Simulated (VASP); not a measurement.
Wanted: the native input for a VASP 6.6.1 run.

- Task: relaxation of cell and atoms
- Functional: PBE
- Potentials or basis: VASP PAW PBE potentials, release 64 (Ge_d, Se)
- Cutoff: 520 eV
- k mesh: 11 × 11 × 11
- Occupations: gaussian, width 0.1 eV
- Spin: no spin polarisation
- Further INCAR settings: ALGO = Normal; EDIFF = 1e-06; IBRION = 2; EDIFFG = -0.01; NSW = 90; ISIF = 3

The structure of GeSe2 lies in POSCAR:

```
GeSe2
1.0
    1.8169704900      1.0490284000      6.3430000000
   -1.8169704900      1.0490284000      6.3430000000
    0.0000000000     -2.0980568000      6.3430000000
Ge Se
1 2
Direct
    0.0000000000      0.0000000000      0.0000000000
    0.2528246400      0.2528246400      0.2528246400
    0.7471753600      0.7471753600      0.7471753600
```

The cell was built by a generator and needn't be a form met in nature.

These files were run (other wordings do the same):

INCAR

```
SYSTEM = GeSe2
ALGO     = Normal         ! electronic algorithm
EDIFF    = 1E-6           ! SCF threshold, eV
EDIFFG   = -0.01          ! ionic threshold
ENCUT    = 520            ! plane-wave cutoff, eV
GGA      = PE             ! functional
IBRION   = 2              ! ionic algorithm
ISIF     = 3              ! what is computed and relaxed
ISMEAR   = 0              ! smearing method
KPAR     = 4            
LASPH    = .TRUE.         ! aspherical terms in the spheres
LCHARG   = .FALSE.        ! write CHGCAR
LREAL    = .FALSE.        ! projectors in reciprocal space
LWAVE    = .FALSE.        ! write WAVECAR
NELM     = 120            ! most SCF steps
NSW      = 90             ! ionic steps
PREC     = Accurate       ! precision mode
SIGMA    = 0.1            ! smearing width, eV
```

KPOINTS

```
k-points
0
G
  11 11 11
  0 0 0
```

Potentials or basis: VASP PAW PBE potentials, release 64 (Ge_d, Se).

Command:

```bash
$ cat potpaw_PBE.64/Ge_d/POTCAR potpaw_PBE.64/Se/POTCAR > POTCAR
$ mpirun -np 4 vasp_std > vasp.out
```

Results of the run:

```yaml
Relaxed_volume: 26.82 Å³/atom
Relaxed_cell: a = 7.361 Å, b = 7.361 Å, c = 7.361 Å, α = 28.54°, β = 28.54°, γ = 28.54°
Space_group_after_relaxing_to_0.05_Å: R-3m (No. 166)
Energy_gained_by_relaxing: 9.5 meV/atom
Ionic_steps: 24
Pressure_after_relaxing: 0.0 GPa
Band_gap_on_the_k_mesh: none (metal or under the smearing width)
```

It took 11 min on 4 MPI ranks on Intel(R) Xeon(R) 6975P-C (Granite Rapids), with other jobs on the host, peak memory 0.52 GiB a rank.
